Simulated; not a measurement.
Level of theory: DFT PBE, scalar-relativistic, plane waves, PAW. All cells share a 420 eV cutoff and Γ-centred k meshes spaced at most about 0.3 Å⁻¹ (about 0.25 or finer for metals, 2π included). No spin polarisation.

Temperature and zero-point effects are left out.

Compare these two cells of As2Se, each relaxed at this level.

A.

```
As Se
1.0
    -3.53694    3.53694    2.64469
     3.53694   -3.53694    2.64469
     3.53694    3.53694   -2.64469
As Se
4 2
Cartesian
  0.0000 5.3054 0.6612
  0.0000 1.7685 0.6612
  1.7685 3.5369 1.9835
  -1.7685 3.5369 1.9835
  0.0000 0.0000 2.6447
  3.5369 0.0000 1.3223
```

B.

```
As Se
1.0
     3.89548    0.00000    0.00000
    -1.94774    3.37359    0.00000
     0.00000    0.00000    4.85348
As Se
2 1
Direct
  0.33333 0.66667 0.35438
  0.66667 0.33333 0.64562
  0.00000 0.00000 0.00000
```

Problem. Which is lower in energy, and by how much?

Solution. A is lower, by 12 meV/atom. A has space group I4_1/amd (No. 141), 22.1 Å³/atom and no gap on its mesh; B has the anti-cadmium iodide type, space group P-3m1 (No. 164), 21.3 Å³/atom and no gap. Counting Se atoms around As (those within 1.25 times the shortest such distance or 1.15 times the sum of covalent radii, 1.27 where that leaves under three; the shortest distance is added where it exceeds 1.18 times the sum of covalent radii), A has As 2 and B has As 3 from 2.8 Å. The lower one is the more open, so pressure narrows the difference. Even the lower one lies +0.08 eV/atom against the reference forms of the elements (uncorrected), so neither is stable at this level. Origin: A, reached from a Materials Project cell; B, invented. The lowest form computed isn't among them: it has space group P-3m1 (No. 164), 24.1 Å³/atom and lies 134 meV/atom below the best shown.

For metals, differences of a few meV/atom aren't resolved. Cells relaxed within their symmetry can be saddle points. Some candidate types were left out of the draw beforehand, so a known form may be missing.
